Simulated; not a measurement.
**TiO (element-swapped structure): how the settings move a single-point run**

How sensitive is a single-point run of TiO (element-swapped structure) to its settings? A reference run comes first, then four runs with altered input.

Method: reference: DFT PBE, plane waves, PAW, scalar-relativistic, collinear spin.

## 1. The structure to begin with

The structure is cubic, space group Fm-3m (No. 225). Conventional cell: a = 4.212 Å, b = 4.212 Å, c = 4.212 Å, α = 90.00°, β = 90.00°, γ = 90.00°. Around Ti (site symmetry m-3m) lie 6 O at 2.11 Å. O (site symmetry m-3m) has 6 Ti at 2.11 Å as nearest neighbours.

Structure file:

```
CELL_PARAMETERS angstrom
2.10603 2.10603 4.21206
4.21206 2.10603 2.10603
2.10603 4.21206 2.10603
ATOMIC_POSITIONS crystal
Ti 0.00000 0.00000 0.00000
Ti 0.50000 0.50000 0.50000
O 0.25000 0.25000 0.25000
O 0.75000 0.75000 0.75000
```

## 2. The reference run

Contents of input.yaml:

```yaml
crystal:
  lattice:
    - [2.106029, 2.106029, 4.212058]
    - [4.212058, 2.106029, 2.106029]
    - [2.106029, 4.212058, 2.106029]
  atoms:
    - { symbol: Ti, position: [0.0, 0.0, 0.0] }
    - { symbol: Ti, position: [0.5, 0.5, 0.5] }
    - { symbol: O, position: [0.25, 0.25, 0.25] }
    - { symbol: O, position: [0.75, 0.75, 0.75] }
kpoints:
  mp_grid: { grid: [7, 7, 7], shift: [0, 0, 0] }
magnetization:
  spin_polarized: true
scf:
  occupations: { method: cold, width: 0.041 }
hamiltonian:
  pseudopotentials: { kind: paw }
  xc: pbe
basis:
  ecutwfc: 420
output:
  forces: true
  stress: true
  eigenvalues: true
```

On the command line:

```sh
dft run input.yaml --threads 1 --pin off --max-ram 2560MiB --backend cpu --events-out ev --progress --plain --runs-dir out
```

Standard output, cut to the lines that bear on the results:

```text
Warning: RAYON_NUM_THREADS=1 ignored (pool sized by the plan → 1); use --threads N
[...]
band count auto-derived: 24 (N_el = 36.0; filled up to band 18; 22 by the electrons, moments and atoms)
[...]
Pseudopotentials: kind: paw
Pseudopotential: Ti, paw, valence charge 12, recommended cutoff 420 eV (normal), Ti.paw
Pseudopotential: O, paw, valence charge 6, recommended cutoff 420 eV (normal), O.paw
Functional definition: PBE
[...]
Crystal: 4 atoms, lattice volume = 37.364 Å³
Basis set: ecut = 420 eV, 707 PW (Γ), FFT grids on a1−a3, a2−a3, a3, exchange–correlation on 40×40×72 points (8 copies of the dense FFT grid, shifted against one another)
Bands: 24, of which v1, the nominal top of the filled ones, is band 18 counted from 1 (17 counted from 0)
Symmetry: 24 space group operations
Space group: Fm-3m (ITA 225), of the structure as read, at distance tolerance 3.3e-5 Å
k-points: 44 of 343
[...]
SCF iter   1: F=—  HF=-6138.829799 eV  |F-HF|=—  |Δ(HF+E_count)|=         —  Δρ=4.88e-2 (↑4.88e-2 ↓4.88e-2)  dr2=2.89e0  dr2_m=0.00e0  M=0.000 μB ∫|m|=0.000 μB  β_m=0.30  ethr=3.10e-3  ⟨swp⟩=4.7  Hψ=3925  notcnv=0
[...]
spin=Collinear: Kerker preconditioning applied to the charge; magnetization (m = ρ↑ − ρ↓) channel mixes plain (no charge-response kernel on spin).
[...]
SCF iter  12: F=-6138.330552 eV  HF=-6138.330552 eV  |F-HF|=7.40e-9  |Δ(HF+E_count)|=   1.40e-8  S|Δr|=    0.00e0  Δρ=2.83e-6 (↑2.83e-6 ↓2.83e-6)  dr2=6.85e-9  dr2_m=0.00e0  M=0.000 μB ∫|m|=0.000 μB  ethr=1.33e-10  ⟨swp⟩=5.7  Hψ=3860  notcnv=0
[...]
this state was not tested for a lower state beside it, because cold or Methfessel-Paxton smearing, or corrected tetrahedra, fill the levels in a way that the test cannot read (fill_not_monotonic; see scf.lower_state_search)
SCF converged after 12 iterations
Magnetization: 0.0000 μB (18.0000 up, 18.0000 down)
Absolute magnetization: 0.0000 μB (∫|ρ↑−ρ↓|)
Spin contamination: 0.0000 ħ² per cell (⟨S²⟩ above its minimum at these occupations)
Per-site moments (μB) at R_I (Å): [(0.0, 0.8687369625000001), (0.0, 0.8687369624999999), (0.0, 0.8687369625000001), (0.0, 0.8687369624999999)]
Free energy (F): -6138.330552 eV
[...]
E sigma→0 (E₀):  -6138.330053 eV
Entropy (-TS):   -0.001497 eV (-0.374 meV/atom)
Fermi energy:    18.461753 eV
[...]
--- Forces (eV/Å), atoms counted from 1 ---
  atom   1  Ti     0.00000000     0.00000000    -0.00000000
  atom   2  Ti     0.00000000     0.00000000    -0.00000000
  atom   3  O      0.00000000     0.00000000    -0.00000000
  atom   4  O     -0.00000000     0.00000000    -0.00000000
[...]
--- Stress (GPa, compression-positive) ---
       11.881005       0.100960       0.100960
        0.100960      11.881005       0.100960
        0.100960       0.100960      11.881005
  P = ⅓ Tr σ = 11.8810 GPa (118.810 kbar)
--- Band table (eV; the first three rows and the last of 88) ---
  k-point 0 ↑: bands = ["-39.6083", "-39.4949", "-16.4299", "-15.6798", "-15.6798", "-15.6232", "-15.6214", "-15.6214", "-4.2261", "-2.6499", "8.2876", "10.3953", "10.3953", "12.6086", "12.6087", "12.6087", "17.3323", "17.3326", "17.3326", "18.7208", "18.7208", "19.3566", "19.5561", "19.6322"]
[...]
```

Wall time 4.7 s (1 thread of Intel Xeon Platinum 8488C (Sapphire Rapids), shared host); peak memory 0.42 GiB.

## 3. Changing settings: lower_state_search standard

input.yaml, as its differences from that of step 2:

```diff
@@ -16,2 +16,3 @@
   occupations: { method: cold, width: 0.041 }
+  lower_state_search: standard
 hamiltonian:
```

On the command line:

```sh
dft run input.yaml --threads 1 --pin off --max-ram 2560MiB --backend cpu --events-out ev --progress --plain --runs-dir out
```

Standard output, cut to the lines that bear on the results:

```text
Warning: RAYON_NUM_THREADS=1 ignored (pool sized by the plan → 1); use --threads N
[...]
Pseudopotentials: kind: paw
Pseudopotential: Ti, paw, valence charge 12, recommended cutoff 420 eV (normal), Ti.paw
Pseudopotential: O, paw, valence charge 6, recommended cutoff 420 eV (normal), O.paw
Functional definition: PBE
[...]
Crystal: 4 atoms, lattice volume = 37.364 Å³
Basis set: ecut = 420 eV, 707 PW (Γ), FFT grids on a1−a3, a2−a3, a3, exchange–correlation on 40×40×72 points (8 copies of the dense FFT grid, shifted against one another)
Bands: 22, of which v1, the nominal top of the filled ones, is band 18 counted from 1 (17 counted from 0)
Symmetry: 24 space group operations
Space group: Fm-3m (ITA 225), of the structure as read, at distance tolerance 3.3e-5 Å
k-points: 44 of 343
[...]
SCF converged after 8 iterations
Magnetization: 0.0000 μB (18.0000 up, 18.0000 down)
Absolute magnetization: 0.0000 μB (∫|ρ↑−ρ↓|)
Spin contamination: 0.0000 ħ² per cell (⟨S²⟩ above its minimum at these occupations)
Per-site moments (μB) at R_I (Å): [(0.0, 0.8687369625000001), (0.0, 0.8687369624999999), (0.0, 0.8687369625000001), (0.0, 0.8687369624999999)]
Free energy (F): -6138.330552 eV
[...]
E sigma→0 (E₀):  -6138.330053 eV
Entropy (-TS):   -0.001497 eV (-0.374 meV/atom)
Fermi energy:    18.461823 eV
[...]
--- Forces (eV/Å), atoms counted from 1 ---
  atom   1  Ti     0.00000000    -0.00000000     0.00000000
  atom   2  Ti     0.00000000     0.00000000     0.00000000
  atom   3  O     -0.00000000     0.00000000     0.00000000
  atom   4  O     -0.00000000     0.00000000     0.00000000
[...]
--- Stress (GPa, compression-positive) ---
       11.880388       0.101034       0.101034
        0.101034      11.880388       0.101034
        0.101034       0.101034      11.880388
  P = ⅓ Tr σ = 11.8804 GPa (118.804 kbar)
--- Band table (eV; the first three rows and the last of 88) ---
[... band rows left out ...]
[...]
```

It took 9.1 s on 1 thread of Intel Xeon Platinum 8488C (Sapphire Rapids), shared host; peak memory 0.45 GiB.

The changed input (search for lower states) leaves the energy the same to the digits printed. Cost: 23 SCF cycles against 12, 9.1 s against 4.7 s.

## 4. Changing settings: dr2_threshold 1.0e-05, ecutrho_ratio 9

input.yaml, as its differences from that of step 2:

```diff
@@ -16,2 +16,3 @@
   occupations: { method: cold, width: 0.041 }
+  convergence: { dr2_threshold: 1.0e-05 }
 hamiltonian:
@@ -21,2 +22,3 @@
   ecutwfc: 420
+  ecutrho_ratio: 9
 output:
```

On the command line:

```sh
dft run input.yaml --threads 1 --pin off --max-ram 2560MiB --backend cpu --events-out ev --progress --plain --runs-dir out
```

Standard output, cut to the lines that bear on the results:

```text
Warning: scf.convergence.dr2_threshold = 1e-5 eV is looser than this run's default, which is 1e-7 eV or tighter. The error in the forces grows as the threshold's square root, so leave the key out unless less accurate forces are enough
Warning: output.stress: scf.convergence.dr2_threshold = 1e-5 eV is looser than the 4e-10 eV advised for a printed stress (1e-10 eV for each atom of the cell: 4). What an SCF threshold leaves in a stress goes as its square root, and in the free energy as the threshold itself, and one [...]
Warning: RAYON_NUM_THREADS=1 ignored (pool sized by the plan → 1); use --threads N
[...]
band count auto-derived: 24 (N_el = 36.0; filled up to band 18; 22 by the electrons, moments and atoms)
[...]
Pseudopotentials: kind: paw
Pseudopotential: Ti, paw, valence charge 12, recommended cutoff 420 eV (normal), Ti.paw
Pseudopotential: O, paw, valence charge 6, recommended cutoff 420 eV (normal), O.paw
Functional definition: PBE
[...]
Crystal: 4 atoms, lattice volume = 37.364 Å³
[...]
this state was not tested for a lower state beside it, because cold or Methfessel-Paxton smearing, or corrected tetrahedra, fill the levels in a way that the test cannot read (fill_not_monotonic; see scf.lower_state_search)
SCF converged after 12 iterations
Magnetization: 0.0000 μB (18.0000 up, 18.0000 down)
Absolute magnetization: 0.0000 μB (∫|ρ↑−ρ↓|)
Spin contamination: 0.0000 ħ² per cell (⟨S²⟩ above its minimum at these occupations)
Per-site moments (μB) at R_I (Å): [(0.0, 0.8687369625000001), (0.0, 0.8687369624999999), (0.0, 0.8687369625000001), (0.0, 0.8687369624999999)]
Free energy (F): -6138.330566 eV
[...]
E sigma→0 (E₀):  -6138.330067 eV
Entropy (-TS):   -0.001497 eV (-0.374 meV/atom)
Fermi energy:    18.461754 eV
[...]
--- Forces (eV/Å), atoms counted from 1 ---
  atom   1  Ti     0.00000000    -0.00000000     0.00000000
  atom   2  Ti     0.00000000    -0.00000000     0.00000000
  atom   3  O     -0.00000000     0.00000000    -0.00000000
  atom   4  O      0.00000000     0.00000000    -0.00000000
[...]
--- Stress (GPa, compression-positive) ---
       11.881081       0.100959       0.100959
        0.100959      11.881081       0.100959
        0.100959       0.100959      11.881081
  P = ⅓ Tr σ = 11.8811 GPa (118.811 kbar)
--- Band table (eV; the first three rows and the last of 88) ---
[... band rows left out ...]
[...]
```

Run time: 5.1 s. Hardware: 1 thread of Intel Xeon Platinum 8488C (Sapphire Rapids), shared host; peak memory 0.46 GiB.

Changing the convergence setting and numerical grids hardly moves the energy: 0.0 meV/atom.

## 5. Changing settings: scf.algorithm density_mixing, eigensolver.kind davidson

input.yaml, as its differences from that of step 2:

```diff
@@ -16,2 +16,4 @@
   occupations: { method: cold, width: 0.041 }
+  algorithm: density_mixing
+  eigensolver: { kind: davidson }
 hamiltonian:
@@ -25 +27,5 @@
   eigenvalues: true
+  write_density: true
+  write_potential: true
+  elf: true
+  volumetric_format: npy
```

On the command line:

```sh
dft run input.yaml --threads 1 --pin off --max-ram 2560MiB --backend cpu --events-out ev --progress --plain --runs-dir out
```

Standard output, cut to the lines that bear on the results:

```text
Warning: RAYON_NUM_THREADS=1 ignored (pool sized by the plan → 1); use --threads N
[...]
band count auto-derived: 24 (N_el = 36.0; filled up to band 18; 22 by the electrons, moments and atoms)
[...]
Pseudopotentials: kind: paw
Pseudopotential: Ti, paw, valence charge 12, recommended cutoff 420 eV (normal), Ti.paw
Pseudopotential: O, paw, valence charge 6, recommended cutoff 420 eV (normal), O.paw
Functional definition: PBE
[...]
Crystal: 4 atoms, lattice volume = 37.364 Å³
Basis set: ecut = 420 eV, 707 PW (Γ), FFT grids on a1−a2, a2, −a2+a3, exchange–correlation on 40×72×40 points (8 copies of the dense FFT grid, shifted against one another)
Bands: 24, of which v1, the nominal top of the filled ones, is band 18 counted from 1 (17 counted from 0)
Symmetry: 24 space group operations
Space group: Fm-3m (ITA 225), of the structure as read, at distance tolerance 3.3e-5 Å
k-points: 44 of 343
[...]
Magnetization: 0.0000 μB (18.0000 up, 18.0000 down)
Absolute magnetization: 0.0000 μB (∫|ρ↑−ρ↓|)
Spin contamination: 0.0000 ħ² per cell (⟨S²⟩ above its minimum at these occupations)
Per-site moments (μB) at R_I (Å): [(0.0, 0.8687369625000001), (0.0, 0.8687369624999999), (0.0, 0.8687369625000001), (0.0, 0.8687369624999999)]
Free energy (F): -6138.330552 eV
[...]
E sigma→0 (E₀):  -6138.330053 eV
Entropy (-TS):   -0.001497 eV (-0.374 meV/atom)
Fermi energy:    18.461789 eV
[...]
--- Forces (eV/Å), atoms counted from 1 ---
  atom   1  Ti     0.00000000    -0.00000000     0.00000000
  atom   2  Ti     0.00000000    -0.00000000     0.00000000
  atom   3  O      0.00000000    -0.00000000     0.00000000
  atom   4  O      0.00000000    -0.00000000     0.00000000
[...]
--- Stress (GPa, compression-positive) ---
       11.881338       0.101005       0.101005
        0.101005      11.881338       0.101005
        0.101005       0.101005      11.881338
  P = ⅓ Tr σ = 11.8813 GPa (118.813 kbar)
--- Band table (eV; the first three rows and the last of 88) ---
[... band rows left out ...]
[...]
```

It took 5.3 s on 1 thread of Intel Xeon Platinum 8488C (Sapphire Rapids), shared host; peak memory 0.39 GiB.

Energy and cycle count are those of the reference, so the change (solver) left the result and the number of cycles as they were.

## 6. A run with other settings

input.yaml, as its differences from that of step 2:

```diff
@@ -16,2 +16,4 @@
   occupations: { method: cold, width: 0.041 }
+  convergence: { dr2_threshold: 1.0e-14 }
+  max_iter: 100
 hamiltonian:
```

On the command line:

```sh
dft run input.yaml --threads 1 --pin off --max-ram 2560MiB --backend cpu --events-out ev --progress --plain --runs-dir out
```

Standard output, cut to the lines that bear on the results:

```text
Warning: RAYON_NUM_THREADS=1 ignored (pool sized by the plan → 1); use --threads N
[...]
band count auto-derived: 24 (N_el = 36.0; filled up to band 18; 22 by the electrons, moments and atoms)
[...]
Pseudopotentials: kind: paw
Pseudopotential: Ti, paw, valence charge 12, recommended cutoff 420 eV (normal), Ti.paw
Pseudopotential: O, paw, valence charge 6, recommended cutoff 420 eV (normal), O.paw
Functional definition: PBE
[...]
Crystal: 4 atoms, lattice volume = 37.364 Å³
Basis set: ecut = 420 eV, 707 PW (Γ), FFT grids on a1−a3, a2−a3, a3, exchange–correlation on 40×40×72 points (8 copies of the dense FFT grid, shifted against one another)
Bands: 24, of which v1, the nominal top of the filled ones, is band 18 counted from 1 (17 counted from 0)
Symmetry: 24 space group operations
Space group: Fm-3m (ITA 225), of the structure as read, at distance tolerance 3.3e-5 Å
k-points: 44 of 343
[...]
Spin contamination: 0.0000 ħ² per cell (⟨S²⟩ above its minimum at these occupations)
Per-site moments (μB) at R_I (Å): [(-1.034532726566937e-7, 0.8687369625000001), (-1.0345327266553978e-7, 0.8687369624999999), (-1.442938413149231e-8, 0.8687369625000001), (-1.442938418378016e-8, 0.8687369624999999)]
Free energy (F): -6138.330552 eV
[...]
E sigma→0 (E₀):  -6138.330053 eV
Entropy (-TS):   -0.001497 eV (-0.374 meV/atom)
Fermi energy:    18.461781 eV
[...]
--- Forces (eV/Å), atoms counted from 1 ---
  atom   1  Ti     0.00000000    -0.00000000    -0.00000000
  atom   2  Ti     0.00000000    -0.00000000     0.00000000
  atom   3  O      0.00000000    -0.00000000     0.00000000
  atom   4  O      0.00000000    -0.00000000    -0.00000000
[...]
--- Stress (GPa, compression-positive) ---
       11.880534       0.101016       0.101016
        0.101016      11.880534       0.101016
        0.101016       0.101016      11.880534
  P = ⅓ Tr σ = 11.8805 GPa (118.805 kbar)
--- Band table (eV; the first three rows and the last of 88) ---
[... band rows left out ...]
[...]
```

Wall time 6.7 s (1 thread of Intel Xeon Platinum 8488C (Sapphire Rapids), shared host); peak memory 0.41 GiB.

## 7. A look at that input

The program finished normally, with warnings (no starting moments, stability check not made). Convergence says nothing about whether the input makes sense.

The suspect setting: scf.convergence.dr2_threshold is 1.0e-14. The risk: threshold needlessly tight. Here it did no harm, as the sound run's energy shows (within 1 meV an atom).

To undo it: delete scf.convergence.dr2_threshold (the default then holds).

The changed convergence setting doesn't alter the result here (within 0.5 meV/atom). Cost: 18 SCF cycles against 12, 6.7 s against 4.7 s.

## 8. Side by side

| run | ending | energy change | pressure (GPa) | gap (eV) | force (eV/Å) | cycles | time |
| --- | --- | --- | --- | --- | --- | --- | --- |
| reference | converged | 0 | 11.9 | 0.00 | 0.00 | 12 | 4.7 s |
| 1: lower_state_search standard | converged | 0.0 meV/atom | 11.9 | 0.00 | 0.00 | 23 | 9.1 s |
| 2: dr2_threshold 1.0e-05, ecutrho_ratio 9 | converged | 0.0 meV/atom | 11.9 | 0.00 | 0.00 | 12 | 5.1 s |
| 3: scf.algorithm density_mixing, eigensolver.kind davidson | converged | 0.0 meV/atom | 11.9 | 0.00 | 0.00 | 12 | 5.3 s |
| 4: dr2_threshold 1.0e-14 | converged | 0.0 meV/atom | 11.9 | 0.00 | 0.00 | 18 | 6.7 s |

Times don't compare one to one where runs were asked for different outputs or read a saved state (see the inputs); cycles may leave out searches for a lower state.

Residual by cycle in the longest SCF loop of each run; runs are numbered as in the table. The quantity is the density residual dr2, in eV.

| cycle | reference | run 1 | run 2 | run 3 | run 4 |
| --- | --- | --- | --- | --- | --- |
| 1 | 2.89 | 2.89 | 2.89 | 2.87 | 2.89 |
| 3 | 0.661 | 0.0518 | 0.661 | 0.711 | 0.661 |
| 4 | 0.155 | 0.00223 | 0.154 | 0.171 | 0.155 |
| 6 | 0.0193 | 7.5e-6 | 0.0194 | 0.0158 | 0.0193 |
| 7 | 9.6e-4 | 7.3e-7 | 9.7e-4 | 3.0e-4 | 9.6e-4 |
| 9 | 3.7e-6 | - | 3.7e-6 | 5.9e-6 | 3.7e-6 |
| 10 | 5.9e-7 | - | 5.7e-7 | 2.6e-7 | 5.9e-7 |
| 12 | 6.9e-9 | - | 5.6e-9 | 2.5e-8 | 6.9e-9 |
| 13 | - | - | - | - | 1.6e-9 |
| 15 | - | - | - | - | 4.1e-12 |
| 16 | - | - | - | - | 1.6e-13 |
| 18 | - | - | - | - | 5.4e-16 |

What this shows: Of the converged runs whose energies compare with the reference's, none moves it noticeably.

The reference has limits of its own: it ends with small moments or none, though an odd electron count or open d shells could carry moments; its mesh is coarse for a cell with so small a gap or none; the structure is made up and not relaxed.
